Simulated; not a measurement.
Two states of VClO

```
V O Cl
1.0
     3.69745    0.00000    0.00000
     0.00000    3.31056    0.00000
     0.00000    0.00000    8.25193
V O Cl
2 2 2
Direct
  0.25000 0.25000 0.10400
  0.75000 0.75000 0.89600
  0.25000 0.75000 0.96300
  0.75000 0.25000 0.03700
  0.25000 0.75000 0.32800
  0.75000 0.25000 0.67200
```

The numbers come from plane-wave PAW DFT: PBE, with U_eff = 3.42 eV on V d (all-electron-ortho-atomic projectors), 420 eV, 5×5×2 (shifted by 0, 0.5, 0.5 steps) k points, fermi-dirac occupations (width 0.1 eV). Nothing was relaxed.

State A: V1 up, V2 down (collinear spin). State B: V1 up, V2 up (collinear spin).

**Question.** Compare the two self-consistent states.

**Answer.** State B is lower by 1.5 meV an atom at zero smearing.

```csv
state,free energy (meV/atom),largest moment in a small sphere (μB),net moment (μB/cell),gap on mesh (eV),pressure (GPa),largest force (eV/Å)
A,1.5,1.48,0.00,1.99,6.8,2.64
B,0.0,1.51,4.00,1.81,6.9,2.78
```

Origin: a known structure type with other elements, at an estimated volume, so it need not be a known compound. Caveats: atoms or cell far from equilibrium; an odd or shifted mesh can miss the band edges, so this level's true gap may be smaller.

Of two timed runs behind this (inputs of 6 atoms), the shorter took 58 s of wall time and the longer 60 s, on one thread (processor not recorded). The program was a development build.
